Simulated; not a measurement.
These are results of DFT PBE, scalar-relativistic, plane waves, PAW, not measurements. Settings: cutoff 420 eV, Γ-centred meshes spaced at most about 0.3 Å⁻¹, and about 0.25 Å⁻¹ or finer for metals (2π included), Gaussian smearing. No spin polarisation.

Each guess is relaxed in cell and atoms at zero pressure, on a coarse mesh first where it starts far from rest and then on a converged one. The steps can't lower the symmetry of the start, but it can rise. Energies are static (0 K, no zero-point motion).

Two unrelaxed guesses for SnH2:

Guess 1.

```yaml
crystal:
  lattice:
    - [4.41003, 0.00000, 0.00000]
    - [0.00000, 4.41003, 0.00000]
    - [0.00000, 0.00000, 8.82007]
  atoms:
    - { symbol: Sn, position: [0.00000, 0.00000, 0.00000] }
    - { symbol: Sn, position: [0.00000, 0.00000, 0.50000] }
    - { symbol: H, position: [0.50000, 0.00000, 0.00000] }
    - { symbol: H, position: [0.00000, 0.50000, 0.00000] }
    - { symbol: H, position: [0.00000, 0.00000, 0.25000] }
    - { symbol: H, position: [0.00000, 0.00000, 0.75000] }
```

Guess 2.

```yaml
crystal:
  lattice:
    - [0.00000, 4.30016, 4.30016]
    - [4.30016, 0.00000, 4.30016]
    - [4.30016, 4.30016, 0.00000]
  atoms:
    - { symbol: Sn, position: [0.00000, 0.00000, 0.00000] }
    - { symbol: Sn, position: [0.75000, 0.75000, 0.75000] }
    - { symbol: Sn, position: [0.25000, 0.25000, 0.25000] }
    - { symbol: H, position: [0.50000, 0.00000, 0.00000] }
    - { symbol: H, position: [0.00000, 0.50000, 0.00000] }
    - { symbol: H, position: [0.00000, 0.00000, 0.50000] }
    - { symbol: H, position: [0.00000, 0.50000, 0.50000] }
    - { symbol: H, position: [0.50000, 0.00000, 0.50000] }
    - { symbol: H, position: [0.50000, 0.50000, 0.00000] }
```

Question: Where do they end, and which end is lower?

Answer: Guess 1 ends lower, by 76 meV/atom. Guess 1: P4/mmm at 28.6 Å³/atom → P4/mmm at 18.8 Å³/atom; Guess 2: Fm-3m at 17.7 Å³/atom → Fm-3m at 15.4 Å³/atom. Counting H atoms around Sn (those within 1.25 times the shortest such distance or 1.15 times the sum of covalent radii; the shortest distance is added where it is long for a bond; a slash parts the counts of unlike sites), the end of guess 1 has Sn 2/6 and the end of guess 2 has Sn 6/12 from 2.9 Å. End of guess 1. Conventional cell: a = 3.759 Å, c = 7.964 Å. Around Sn on its first site lie 6 H at 1.88–1.90 Å; Sn on its second site has 2 H at 2.08 Å; H on a site of symmetry mmm is surrounded by 2 Sn at 1.88 Å; 1 more site not described. End of guess 2. Conventional cell: a = 8.218 Å. Sn on a site of symmetry m-3m is surrounded by 12 H at 2.91 Å (long contacts); Sn on a site of symmetry -43m has 6 H at 2.05 Å; around H lie 2 Sn at 2.05 Å, 2 Sn at 2.91 Å and 8 H at 2.91 Å.

Ends held by symmetry can be saddle points. Neither end is the lowest form computed: that has space group I4_1/amd (No. 141) and lies 0.31 eV/atom below the better end. Even the lowest of the cells shown lies +0.44 eV/atom against the elements. With hydrogen, zero-point motion can shift such differences by 10 meV/atom or more. Some types were kept out of the candidates beforehand, so the set may lack a known form.
